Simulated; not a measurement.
**CsPaS2 (NaFeO2-type structure)**

Method: PBE, scalar-relativistic; collinear spin; PAW, 420 eV, 10×10×10 k-mesh, Gaussian smearing of 0.05 eV. The datasets are the program's generated set soft_2.

```
Cs Pa S
1.0
     2.02582    1.16961    8.21507
    -2.02582    1.16961    8.21507
     0.00000   -2.33922    8.21507
Cs Pa S
1 1 2
Cartesian
  0.0000 0.0000 12.3226
  0.0000 0.0000 0.0000
  0.0000 0.0000 6.6817
  0.0000 0.0000 17.9635
```

The cell came from substitution into a structure type; whether the compound takes it is for experiment to say.

Magnetic state: ferromagnetic, site spin moments Pa 1.12 μB.

Problem. Which orbitals carry the states at the Fermi level, and how many states are there?

Solution. Within 0.1 eV of it: Pa 5f 78 %, Pa 6d 17 % (shares among the projected shells). The density of states at the Fermi level is about 5.1 states/eV per cell, averaged over 0.3 eV.

Density of states (tetrahedra, averaged over 0.3 eV; states/eV per cell of 4 atoms; energy in eV from the Fermi level):

```json
{"E (eV)": "-5.80", "DOS": "0.0"}
{"E (eV)": "-5.50", "DOS": "0.5"}
{"E (eV)": "-5.20", "DOS": "2.2"}
{"E (eV)": "-4.90", "DOS": "3.4"}
{"E (eV)": "-4.60", "DOS": "2.7"}
{"E (eV)": "-4.30", "DOS": "8.2"}
{"E (eV)": "-4.00", "DOS": "4.3"}
{"E (eV)": "-3.70", "DOS": "5.1"}
{"E (eV)": "-3.40", "DOS": "5.6"}
{"E (eV)": "-3.10", "DOS": "8.0"}
{"E (eV)": "-2.80", "DOS": "0.0"}
{"E (eV)": "-2.50", "DOS": "0.0"}
{"E (eV)": "-2.20", "DOS": "0.0"}
{"E (eV)": "-1.90", "DOS": "0.0"}
{"E (eV)": "-1.60", "DOS": "0.0"}
{"E (eV)": "-1.30", "DOS": "0.0"}
{"E (eV)": "-1.00", "DOS": "0.0"}
{"E (eV)": "-0.70", "DOS": "0.2"}
{"E (eV)": "-0.40", "DOS": "2.9"}
{"E (eV)": "-0.10", "DOS": "4.4"}
{"E (eV)": "0.20", "DOS": "4.6"}
{"E (eV)": "0.50", "DOS": "11.6"}
{"E (eV)": "0.80", "DOS": "10.8"}
{"E (eV)": "1.10", "DOS": "9.7"}
{"E (eV)": "1.40", "DOS": "5.3"}
{"E (eV)": "1.70", "DOS": "2.6"}
{"E (eV)": "2.00", "DOS": "4.3"}
{"E (eV)": "2.30", "DOS": "3.7"}
{"E (eV)": "2.60", "DOS": "3.1"}
{"E (eV)": "2.90", "DOS": "3.9"}
{"E (eV)": "3.20", "DOS": "4.8"}
{"E (eV)": "3.50", "DOS": "5.1"}
{"E (eV)": "3.80", "DOS": "5.6"}
{"E (eV)": "4.10", "DOS": "5.8"}
{"E (eV)": "4.40", "DOS": "5.4"}
{"E (eV)": "4.70", "DOS": "4.5"}
{"E (eV)": "5.00", "DOS": "3.6"}
```

Spin–orbit coupling, which matters for such heavy elements, is left out. Site moments are of spin, integrated over atomic spheres. Only parallel moments were tried, so the real magnetic order may be another.

Time and hardware: the run behind this (4 atoms in its input, 3 SCF iterations) took 3.7 min of wall time on 2 threads (processor not recorded). The program was a development build.
